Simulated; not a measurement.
Theory: DFT PBE, scalar-relativistic, plane waves, PAW. Cutoff 420 eV, Γ-centred meshes of about 0.25 Å⁻¹ or finer for metals and 0.3 Å⁻¹ for insulators (2π included), Gaussian smearing. No spin polarisation.

All energies are static (0 K, no zero-point motion).

Two forms of YSF were relaxed alike.

1.

```yaml
crystal:
  lattice:
    - [3.78859, 0.00000, 0.00000]
    - [0.00000, 3.78859, 0.00000]
    - [0.00000, 0.00000, 6.86814]
  atoms:
    - { symbol: Y, position: [0.00000, 0.50000, 0.77145] }
    - { symbol: Y, position: [0.50000, 0.00000, 0.22855] }
    - { symbol: S, position: [0.00000, 0.50000, 0.35656] }
    - { symbol: S, position: [0.50000, 0.00000, 0.64344] }
    - { symbol: F, position: [0.00000, 0.00000, 0.00000] }
    - { symbol: F, position: [0.50000, 0.50000, 0.00000] }
```

2.

```yaml
crystal:
  lattice:
    - [3.88962, 0.00000, 0.00000]
    - [0.00000, 3.88962, 0.00000]
    - [0.00000, 0.00000, 4.36055]
  atoms:
    - { symbol: Y, position: [0.50000, 0.50000, 0.00000] }
    - { symbol: S, position: [0.00000, 0.00000, 0.00000] }
    - { symbol: F, position: [0.50000, 0.50000, 0.50000] }
```

Task: Which form is favoured at zero pressure, and by what margin per atom?

Result: Cell 1 is lower, by 71 meV/atom. Cell 1 has space group P4/nmm (No. 129), 16.4 Å³/atom and a gap of 1.33 eV on its mesh; cell 2 has space group P4/mmm (No. 123), 22.0 Å³/atom and a gap of 1.05 eV. Counting F or S atoms around Y (for each partner element, those within 1.25 times its shortest distance or 1.15 times the sum of covalent radii, where it is the nearest in units of that sum or under 1.3), cell 1 has Y 9 and cell 2 has Y 6. The denser one is the lower, and pressure would at first widen the difference. In cell 1, Y is surrounded by 4 F at 2.46 Å and 5 S at 2.82–2.85 Å; S is surrounded by 5 Y at 2.82–2.85 Å, 4 F at 3.10 Å and 4 S at 3.33 Å; around F lie 4 Y at 2.46 Å, 4 F at 2.68 Å and 4 S at 3.10 Å. In cell 2, Y is surrounded by 2 F at 2.18 Å and 4 S at 2.75 Å; around S lie 4 Y at 2.75 Å; around F lie 2 Y at 2.18 Å. Both come from trial cells of a structure search. The part of the Crystallography Open Database at hand lists YSF in space group No. 194, which no cell shown has.

Kohn–Sham gaps at this level usually fall short of measured ones. With atoms moved at random, cell 1 and cell 2 came back.

Wall times, where recorded: PBE cell relaxation (2 runs, 3 to 6 atoms), 15 to 38 s each on one thread; PBE phonon run, 3.2 min on 3 threads. They ran on Arm Neoverse V2. Launch command of the longest: `dft run input.yaml --threads 3 --pin off --max-ram 7680MiB --backend cpu --events-out ev --progress --plain --runs-dir out`. Each time covers all that its run computed. The hosts were shared, and the program was a development build.
